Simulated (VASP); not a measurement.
# Ta: convergence, self-consistent run

Ta, I4/mmm (no. 139), 1 atom in the cell. PBE, spin-orbit coupling; PAW potentials Ta_pv (PBE set). VASP 6.6.1.

Wanted: energy within 2 meV/atom; stress within 0.2 GPa.

What the run is for: all.

POSCAR:
```
Ta
1.0
   -1.6512800000      1.6512800000      1.6347672000
    1.6512800000     -1.6512800000      1.6347672000
    1.6512800000      1.6512800000     -1.6347672000
Ta
1
Direct
    0.0000000000      0.0000000000      0.0000000000
```

The series start from Plane-wave cutoff (eV): 290; Smearing width (eV): 0.1; k-point mesh: 16 × 16 × 16; Bands in all (NBANDS): 29; Aspherical gradient terms in the spheres (LASPH): yes; Support grid and gradient cutoff: ADDGRID=False GGA_COMPAT=False. Each series keeps the choices made before it, and each single choice may use up half of a tolerance.

## Plane-wave cutoff (eV)

| Plane-wave cutoff (eV) | Energy less reference (meV/atom) | Stress, largest deviation (GPa) | SCF iterations |
|---|---|---|---|
| 220 | 9.3 | 1.32 | 11 |
| 260 | 11.1 | 0.73 | 12 |
| 290 | 9.0 | 0.72 | 12 |
| 340 | 3.0 | 0.33 | 12 |
| 400 | 0.8 | 0.04 | 12 |
| 500 | 0.4 | 0.02 | 12 |
| 550 (reference) | 0.0 | 0.00 | 12 |

Chosen: 400, the loosest value from which every tighter one stays within half of the tolerance.

## Smearing width (eV)

| Smearing width (eV) | Energy less reference (meV/atom) | Stress, largest deviation (GPa) | SCF iterations | Time (s) |
|---|---|---|---|---|
| 0.4 | -1.0 | 0.28 | 12 | 238 |
| 0.3 | -0.9 | 0.22 | 12 | 228 |
| 0.2 | -0.7 | 0.13 | 12 | 201 |
| 0.15 | -0.4 | 0.09 | 12 | 238 |
| 0.1 | -0.2 | 0.02 | 12 | 173 |
| 0.05 (reference) | 0.0 | 0.00 | 12 | 190 |

Chosen: 0.15.

These runs use the 16 × 16 × 16 mesh, and narrower widths need denser meshes.

The chosen value ran slower here than the next tighter one.

## k-point mesh

| k-point mesh | Energy less reference (meV/atom) | Stress, largest deviation (GPa) | SCF iterations | Time (s) |
|---|---|---|---|---|
| 5 × 5 × 5 | 84.1 | 2.96 | 12 | 21 |
| 7 × 7 × 7 | -25.8 | 2.91 | 12 | 37 |
| 8 × 8 × 8 | -31.4 | 2.02 | 12 | 45 |
| 10 × 10 × 10 | 7.2 | 1.87 | 12 | 50 |
| 13 × 13 × 13 | 3.5 | 0.74 | 12 | 119 |
| 16 × 16 × 16 | 3.5 | 0.18 | 12 | 238 |
| 19 × 19 × 19 | 0.7 | 0.15 | 12 | 346 |
| 22 × 22 × 22 (reference) | 0.0 | 0.00 | 12 | 519 |

Chosen: 22 × 22 × 22; the next looser run is off by more than half of the tolerance, so convergence isn't shown beyond this value.

## Bands in all (NBANDS)

| Bands in all (NBANDS) | Energy less reference (meV/atom) | Stress, largest deviation (GPa) | SCF iterations | Time (s) |
|---|---|---|---|---|
| 13 | 0.0 | 0.01 | 12 | 291 |
| 15 | 0.0 | 0.01 | 12 | 295 |
| 19 | 0.0 | 0.01 | 12 | 385 |
| 23 | 0.0 | 0.01 | 12 | 388 |
| 29 | 0.0 | 0.00 | 12 | 519 |
| 47 (reference) | 0.0 | 0.00 | 12 | 804 |

Chosen: 13.

## Aspherical gradient terms in the spheres (LASPH)

| Aspherical gradient terms in the spheres (LASPH) | Energy less reference (meV/atom) | Stress, largest deviation (GPa) | SCF iterations | Time (s) |
|---|---|---|---|---|
| yes | 0.0 | 0.00 | 12 | 291 |
| no | 0.4 | 0.00 | 12 | 230 |

Chosen: yes; no other choice that stays within half of the tolerance saves 30 % of the time.

## Support grid and gradient cutoff

| Support grid and gradient cutoff | Energy less reference (meV/atom) | Stress, largest deviation (GPa) | SCF iterations | Time (s) |
|---|---|---|---|---|
| ADDGRID=False GGA_COMPAT=False | 0.0 | 0.00 | 12 | 291 |
| ADDGRID=True GGA_COMPAT=False | 0.0 | 0.00 | 12 | 235 |
| ADDGRID=False GGA_COMPAT=True | 0.0 | 0.00 | 12 | 240 |

Chosen: ADDGRID=False GGA_COMPAT=False.

## All choices together

| Input | Energy less reference (meV/atom) | Stress, largest deviation (GPa) |
|---|---|---|
| the program's defaults (naive) | 94.9 | 2.26 |
| chosen settings | 0.7 | 0.04 |
| reference settings throughout | 0.0 | 0.00 |

The chosen settings stay within the tolerance of the reference run, but the reference itself isn't shown to be converged in: k-point mesh.

Values of the reference run: Stress: 4.671, 0, 0, 0, 4.671, 0, 0, 0, 5.67 GPa.

## The input

INCAR:
```
SYSTEM = Ta
GGA      = PE             ! functional
LSORBIT  = .True.         ! spin-orbit coupling
MAGMOM   = 0 0 0          ! initial moments
LORBIT   = 11             ! projections on sites
ISMEAR   = 2              ! smearing method
SIGMA    = 0.15           ! smearing width, eV
LWAVE    = .False.        ! write WAVECAR
LCHARG   = .False.        ! write CHGCAR
ISIF     = 2              ! what is computed and relaxed
PREC     = Accurate       ! precision mode
LASPH    = .True.         ! aspherical terms in the spheres
LREAL    = .False.        ! projectors in reciprocal space
ALGO     = Normal         ! electronic algorithm
EDIFF    = 1E-6           ! SCF threshold, eV
NELM     = 200            ! most SCF steps
GGA_COMPAT= .False.      
ENCUT    = 400            ! plane-wave cutoff, eV
LMAXMIX  = 4              ! l up to which the mixer works
NBANDS   = 13             ! bands
ADDGRID  = .False.       
```

KPOINTS:
```
Automatic mesh
0
Gamma
  22 22 22
  0 0 0
```

Commands:
```
cat potpaw_PBE.64/Ta_pv/POTCAR > POTCAR
mpirun -np 1 vasp_ncl > vasp.out
```

The chosen input took VASP 6.6.1 291 s on 1 core (Intel Xeon Platinum 8488C (Sapphire Rapids)), a shared host.

## An input that fails: one k point for a small cell

It runs to its end, but against the unchanged starting input it is off by 123.8 meV/atom in the energy, 126.48 GPa in the stress.

k mesh: 16 × 16 × 16 becomes 1 × 1 × 1.

Changes against the starting input:
```
- NELM = 200
+ NELM = 68
```
